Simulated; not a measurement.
**GdPd3 (AuCu3 type): zero-pressure volume and bulk modulus with PBE + D3(BJ)-ATM**

One table from this session's results is given with a row withheld; the runs are named, their logs left out.

Computed with an electronic-structure code (DFT PBE + D3(BJ)-ATM with U = 6 eV on Gd 4f, scalar-relativistic, plane waves, PAW, unless a step's input says otherwise).

1 further run of the same task is left out (set aside as unsound or not needed).

**The starting structure**

It takes space group Pm-3m (No. 221, cubic). The conventional cell has a = 4.080 Å, b = 4.080 Å, c = 4.080 Å, α = 90.00°, β = 90.00°, γ = 90.00°. Gd (site symmetry m-3m) is surrounded by 12 Pd at 2.88 Å. Around Pd (site symmetry 4/mmm) lie 4 Gd at 2.88 Å and 8 Pd at 2.88 Å.

Structure file:

```xyz
4
Lattice="4.0800 0.0000 0.0000 0.0000 4.0800 0.0000 0.0000 0.0000 4.0800" Properties=species:S:1:pos:R:3 pbc="T T T"
Gd    0.0000    0.0000    0.0000
Pd    0.0000    2.0400    2.0400
Pd    2.0400    2.0400    0.0000
Pd    2.0400    0.0000    2.0400
```

At PBE+U (U_eff = 6 eV on Gd 4f), an earlier run found 7.58 GPa for this cell of 16.979 Å³/atom (8×8×8 mesh), metallic, moments in the atoms' spheres Gd 7.01 μB. The cell is compressed at this level.

The first run:

File input.yaml:

```yaml
crystal:
  lattice:
    - [4.0799977573, 0.0, 0.0]
    - [0.0, 4.0799977573, 0.0]
    - [0.0, 0.0, 4.0799977573]
  atoms:
    - { symbol: Gd, position: [0.0, 0.0, 0.0], spin: 7.71 }
    - { symbol: Pd, position: [0.0, 0.5, 0.5] }
    - { symbol: Pd, position: [0.5, 0.5, 0.0] }
    - { symbol: Pd, position: [0.5, 0.0, 0.5] }
basis:
  ecutwfc: 420
  ecutrho_ratio: 4
kpoints:
  mp_grid: { grid: [8, 8, 8] }
hamiltonian:
  xc: pbe
  dispersion: d3bjatm
  hubbard: { sites: [{ species: Gd, l: f, u_eff: 6.0 }] }
scf:
  occupations: { method: gaussian, width: 0.05 }
  lower_state_search: "off"
output:
  forces: true
  stress: true
  eigenvalues: true
  populations: true
  hubbard: { sites: [{ species: Gd, l: f }] }
magnetization:
  spin_polarized: true
checkpoint:
  read: start.run
  write: ck
  compress: false
  write_wavefunctions: false
  write_every: 100000
```

start.run holds the state of a PBE+U run on this cell.

On the command line:

```bash
$ dft run input.yaml --threads 4 --pin off --max-ram 6144MiB --backend cpu --events-out ev --progress --plain --runs-dir out
```

Among the steps run: At the given cell; Stepping to 17.302 Å³/atom; Volume × 0.98 of the new zero; Volume × 1.02 of the new zero; Volume × 0.96 of the new zero; Volume × 1.04 of the new zero.

One table of the session follows, with a row left open; its other results are not shown here.

```
volume (Å³/atom)  energy (meV/atom)  pressure (GPa)
          16.610              13.41            6.35
          16.956               3.35            3.06
          17.302               0.00            0.14
          17.648                  ?               ?
          17.994              10.48           -4.76
```

Estimate the missing values for volume (Å³/atom) = 17.648.

Worked estimate for «energy (meV/atom)». A straight line through the neighbours (17.302, 0.00) and (17.994, 10.48) gives 0.00 + (10.48 − 0.00) × (17.648 − 17.302) / (17.994 − 17.302) = 5.24; a parabola fitted to 3 rows on both sides gives 2.38.

As computed: energy (meV/atom): 2.61; pressure (GPa): -2.46. In «energy (meV/atom)» the line misses by +2.63 and the parabola by -0.23.

volume (Å³/atom), energy (meV/atom) and a bar:
```
    16.61       13.4 ##############################
    16.96        3.3 #######
    17.30        0.0 
    17.65        2.6 ######
    17.99       10.5 #######################
```

To keep in mind: Warnings in the runs' records: filled band counts differ across k points, stability check not made.

Run times: 7 of the runs behind this (inputs of 4 atoms) took 2.8 to 6.3 s of wall time each (median 5.9 s), on 4 threads of Arm Neoverse V2. Of these: PBE+U single point, 3.5 s. The hosts were shared, so the times are rough. The program was a development build.
